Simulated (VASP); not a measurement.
In2SbAs:

```
In Sb As
1.0
     0.00000   -3.18509   -3.18509
    -3.18509    0.00000   -3.18509
     3.18509    3.18509   -6.37017
In Sb As
2 1 1
Cartesian
  -1.5925 -1.5925 -4.7776
  1.5925 1.5925 -4.7776
  0.0000 0.0000 -6.3702
  0.0000 0.0000 0.0000
```

The cell comes from a database or a generator and needn't be the stable form of this composition.

| Item | Value |
| --- | --- |
| Program | VASP 6.6.1 |
| Task | relaxation of cell and atoms |
| Functional | PBEsol |
| Potentials or basis | VASP PAW PBE potentials, release 64 (In_d, Sb, As) |
| Cutoff | 600 eV |
| k mesh | 9 × 9 × 9 |
| Occupations | gaussian, width 0.02 eV |
| Spin | no spin polarisation |

At the start: pressure -1.0 GPa; volume 32.31 Å³/atom.

**Question.** How do energy, volume and symmetry change on relaxing?

**Answer.** Over 12 steps the energy falls by 25.9 meV/atom and the volume is 31.42 Å³/atom (-2.8 %); space group R3m (No. 160, to 0.05 Å).

Step by step:
| step | energy change (eV) | largest force (eV/Å) | pressure (GPa) | volume (Å³) |
| --- | --- | --- | --- | --- |
| 1 | 0.0000 | 0.8814 | -0.97 | 129.25 |
| 2 | -0.0688 | 0.5752 | 0.18 | 125.63 |
| 3 | -0.0825 | 0.3222 | 1.14 | 123.12 |
| 4 | -0.1013 | 0.1493 | -0.05 | 125.93 |
| 5 | -0.1014 | 0.1450 | 0.03 | 125.72 |
| 6 | -0.1031 | 0.0898 | -0.07 | 125.89 |
| 7 | -0.1032 | 0.0796 | -0.08 | 125.94 |
| 8 | -0.1036 | 0.0148 | 0.00 | 125.64 |
| 9 | -0.1036 | 0.0140 | 0.02 | 125.63 |
| 10 | -0.1037 | 0.0052 | 0.00 | 125.68 |
| 11 | -0.1037 | 0.0052 | -0.01 | 125.70 |
| 12 | -0.1037 | 0.0047 | 0.00 | 125.66 |

Final structure:
```
In Sb As
1.0
     0.00000   -3.15363   -3.15363
    -3.15363    0.00000   -3.15363
     3.16055    3.16055   -6.31418
In Sb As
2 1 1
Cartesian
  -1.6351 -1.6351 -4.6722
  1.6433 1.6433 -4.7970
  -0.0051 -0.0051 -6.3022
  -3.1482 -3.1482 -6.3127
```

Caveat: the PAW data sets were made with another functional, which shifts forces and pressure a little.

The PBEsol cell relaxation behind this (4 atoms in its input) took 3.4 min on 4 MPI ranks of Intel Xeon 6975P-C (Granite Rapids). The command was `mpirun -np 4 vasp_std > vasp.out`. The host was shared with other jobs, which can slow a run.
